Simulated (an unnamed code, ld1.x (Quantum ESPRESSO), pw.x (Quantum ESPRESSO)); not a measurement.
## Equation-of-state test of one ultrasoft potential (copper)

Cu, ultrasoft, made with ld1.x (Quantum ESPRESSO) 7.5 (PBE, scalar-relativistic). Core [Ar], reference 3d10 4s1 4p0. Waves: 4s (bound): rcut 2.20, rcutus 2.40 bohr; 4s channel at 3.75 Ry: rcut 2.20, rcutus 2.40 bohr; 4p (bound, empty): rcut 1.95, rcutus 2.65 bohr; 4p channel at 0.45 Ry: rcut 1.95, rcutus 2.65 bohr; 3d (bound): rcut 1.40, rcutus 1.60 bohr; 3d channel at 1.1 Ry: rcut 1.40, rcutus 1.60 bohr. Local part: all-electron potential smoothed inside 1.55 bohr (lloc = -1). Core correction: none. Augmentation charge: PSQ, inside the norm-conserving radii.

Crystal test: bcc Cu in pw.x 7.5, no spin, 16³ k-points, Fermi–Dirac smearing 0.01 Ry, cutoffs 85/680 Ry. The reference is all-electron LAPW (unnamed code) with the same functional, mesh and smearing; V0 and B0 come from Birch–Murnaghan fits to the pressures at five volumes. Errors are pseudo minus all-electron; Δ is the rms difference of the E(V) curves that follow from these fits, minima aligned, over ±6 % about the mean V0. Mesh and smearing are coarse, so the numbers serve the comparison and aren't converged zero-temperature values; the lattice is a test structure that the element need not adopt.

All-electron: a0 = 2.885 Å (V0 = 12.01 Å³/atom), B0 = 138.4 GPa.

Question: How far does the potential miss the all-electron equation of state?

Answer: mean pressure error (GPa): -3.42; a0 (Å): 2.860; a0 error (%): -0.88; B0 error (%): +14.4; Δ (meV/atom): 9.5. The largest radius (2.65 bohr) exceeds half the bond length (2.36 bohr), so the spheres overlap, which is one possible source of error among others. This is a poor potential for the solid.

| V (Å³/atom) | P all-electron (GPa) | P pseudo (GPa) |
| --- | --- | --- |
| 11.418 | 7.97 | 4.22 |
| 11.719 | 3.63 | -0.27 |
| 12.019 | -0.10 | -3.82 |
| 12.319 | -3.30 | -6.54 |
| 12.620 | -6.04 | -8.52 |

Question: At the middle volume, how do free energy and pressure move when the wave cutoff is lowered (ecutrho held at 680 Ry)?

Answer:

```
cutoff (Ry)  shift of F (meV/atom)  shift of P (GPa)
         38                 +486.2            -34.07
         51                  +56.3             -0.81
         68                   +7.5             -0.96
```

Input at the middle volume:

```
&control
  calculation='scf', prefix='x', pseudo_dir='./', outdir='./tmp', tstress=.true., disk_io='none'
/
&system
  ibrav=0, nat=1, ntyp=1, ecutwfc=85, ecutrho=680, nbnd=13,
  occupations='smearing', smearing='fd', degauss=0.01
/
&electrons
  conv_thr=1e-09, mixing_beta=0.4, electron_maxstep=70
/
ATOMIC_SPECIES
Cu 1.0 Cu.UPF
CELL_PARAMETERS angstrom
  -1.44301036 1.44301036 1.44301036
  1.44301036 -1.44301036 1.44301036
  1.44301036 1.44301036 -1.44301036
ATOMIC_POSITIONS crystal
Cu 0.0000 0.0000 0.0000
K_POINTS automatic
16 16 16 0 0 0
```

```bash
pw.x < Cu.scf.in > Cu.scf.out
```

Lines of the output:

```
Message from routine setup:
     using ibrav=0 with symmetry is DISCOURAGED, use correct ibrav instead
     lattice parameter (alat)  =       4.7231  a.u.
     unit-cell volume          =      81.1082 (a.u.)^3
     number of electrons       =        11.00
     number of Kohn-Sham states=           13
     kinetic-energy cutoff     =      85.0000  Ry
     charge density cutoff     =     680.0000  Ry
     scf convergence threshold =      1.0E-09
     Exchange-correlation= PBE
     number of k points=   145  Fermi-Dirac smearing, width (Ry)=  0.0100
     iteration #  1     ecut=    85.00 Ry     beta= 0.40
     total energy              =     -99.35797230 Ry
     estimated scf accuracy    <       0.35669129 Ry
     iteration #  2     ecut=    85.00 Ry     beta= 0.40
     total energy              =     -99.46345918 Ry
     estimated scf accuracy    <       0.15026319 Ry
     iteration #  3     ecut=    85.00 Ry     beta= 0.40
     total energy              =     -99.48447026 Ry
     estimated scf accuracy    <       0.00367214 Ry
     iteration #  4     ecut=    85.00 Ry     beta= 0.40
     total energy              =     -99.48341284 Ry
     estimated scf accuracy    <       0.01728175 Ry
     iteration #  5     ecut=    85.00 Ry     beta= 0.40
     total energy              =     -99.48612354 Ry
     estimated scf accuracy    <       0.00000209 Ry
     iteration #  6     ecut=    85.00 Ry     beta= 0.40
     total energy              =     -99.48621565 Ry
     estimated scf accuracy    <       0.00006100 Ry
     iteration #  7     ecut=    85.00 Ry     beta= 0.40
     total energy              =     -99.48621767 Ry
     estimated scf accuracy    <       0.00000587 Ry
     iteration #  8     ecut=    85.00 Ry     beta= 0.40
     total energy              =     -99.48621860 Ry
     estimated scf accuracy    <       0.00000011 Ry
     iteration #  9     ecut=    85.00 Ry     beta= 0.40
     total energy              =     -99.48621861 Ry
     estimated scf accuracy    <       0.00000029 Ry
     iteration # 10     ecut=    85.00 Ry     beta= 0.40
     the Fermi energy is    12.3983 ev
!    total energy              =     -99.48621865 Ry
     estimated scf accuracy    <          6.4E-10 Ry
     smearing contrib. (-TS)   =      -0.00166553 Ry
     The total energy is F=E-TS. E is the sum of the following terms:
     one-electron contribution =     -34.10376581 Ry
     hartree contribution      =      31.12947042 Ry
     xc contribution           =     -15.76872785 Ry
     ewald contribution        =     -80.74152988 Ry
     convergence has been achieved in  10 iterations
          total   stress  (Ry/bohr**3)                   (kbar)     P=      -38.17
     Message from routine punch:
     Nothing written, as per user request (disk_io='none')
```

The run at the middle volume (145 k-points, 10 iterations) took about 38 s on one core of a shared host (Neoverse-V1, 64 threads, 503 GiB, load 30).
